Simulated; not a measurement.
YCl3 (P4/mbm) at 2 levels of theory

One geometry, relaxed with PBE; plane waves with PAW potentials, scalar-relativistic. No spin polarisation. Gaps are the least over mesh and band path; pressure is positive in compression.

```cif
data_structure
_symmetry_space_group_name_H-M 'P 1'
_symmetry_Int_Tables_number 1
_cell_length_a 7.2357
_cell_length_b 7.2357
_cell_length_c 5.2876
_cell_angle_alpha 90.000
_cell_angle_beta 90.000
_cell_angle_gamma 90.000
_cell_volume 276.83
loop_
_atom_site_label
_atom_site_type_symbol
_atom_site_fract_x
_atom_site_fract_y
_atom_site_fract_z
_atom_site_occupancy
Y1 Y 0.50000 0.50000 0.00000 1
Y2 Y 0.00000 0.00000 0.00000 1
Cl1 Cl 0.81763 0.31763 0.00000 1
Cl2 Cl 0.68237 0.81763 0.00000 1
Cl3 Cl 0.50000 0.50000 0.50000 1
Cl4 Cl 0.18237 0.68237 0.00000 1
Cl5 Cl 0.31763 0.18237 0.00000 1
Cl6 Cl 0.00000 0.00000 0.50000 1
```

```csv
level,cutoff (eV),k mesh,gap (eV),pressure (GPa)
PBE,420,4×4×4,4.00,0.0
```

Q: What comes out on the same cell with r2SCAN?

A:
```csv
level,cutoff (eV),k mesh,gap (eV),pressure (GPa)
r2SCAN,500,4×4×4,4.53,-0.5
```

The structure comes from a generated guess; another structure or a mixture of phases may lie lower.

Wall times with 8 atoms in the input, where recorded: PBE cell relaxation, 99 s; PBE single point, 2.7 min; r2SCAN single point, 3.2 min. They ran on one thread of Intel Xeon at 2.7 GHz. The times give a sense of scale, and aren't a controlled comparison. The hosts were shared, and the program was a development build.
